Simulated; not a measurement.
The elements of this relaxed trial crystal are hidden behind letters.

```
lattice vectors (Å)
   1.8579    1.0726    6.2393
  -1.8579    1.0726    6.2393
   0.0000   -2.1453    6.2393
fractional positions
X 0.4991 0.4991 0.4991
Z 0.9979 0.9979 0.9979
Q 0.3664 0.3664 0.3664
Q 0.8866 0.8866 0.8866
```

Theory: DFT PBE, scalar-relativistic, plane waves, PAW. Cutoff 420 eV, Γ-centred 12×12×12 mesh (4-atom cell), Gaussian smearing of 0.02 eV, no spin polarisation.

```
Space group                                 : R3m (No. 160)
Conventional cell                           : a = 3.716 Å, c = 18.718 Å
Volume per atom                             : 18.65 Å³
Density                                     : 4.18 g/cm³
Energy over the elements                    : −0.013 eV/atom
Gap on the 12×12×12 mesh of the 4-atom cell : 0.46 eV
```

Energies are uncorrected and count from the elements' standard states at the same level.

Q: X is a p-block element of period 3, Z is a p-block element of period 2 and Q is a p-block element of period 4. Which elements are they?

A: X = Al, Z = B, Q = As, so the formula is AlBAs2. Density times volume gives a mean mass of 4.18 × 18.65/1.6605 = 46.9 u per atom, and this set has 46.9 u. Al has 4 As at 2.37–2.49 Å; around B lie 1 As at 2.08 Å and 3 As at 2.24 Å; around As on its first site lie 3 B at 2.24 Å and 1 Al at 2.49 Å; 1 more site not described. Other sets within the hints have nearly the same mass, so mass alone doesn't settle it; this one was computed.

Kohn–Sham gaps at this level usually fall short of measured ones. Symmetry constrained the relaxation, so the result can be a saddle point. Another cell of AlBAs2 relaxed alike, in P-4m2, lies 25 meV/atom lower, so this cell isn't the stable form at this level.

Wall-clock times with 4 atoms in the input, where recorded: PBE single point, 4.8 s; PBE cell relaxation (3 runs), 26 s to 1.8 min each. They ran on one thread of Intel Xeon Platinum 8259CL (Skylake/Cascade Lake). Launch command: `dft run input.yaml --threads 1 --pin off --max-ram 2560MiB --backend cpu --events-out ev --progress --plain --runs-dir out`. The times give a sense of scale, and aren't a controlled comparison. The hosts were shared with other jobs. The program was a development build.
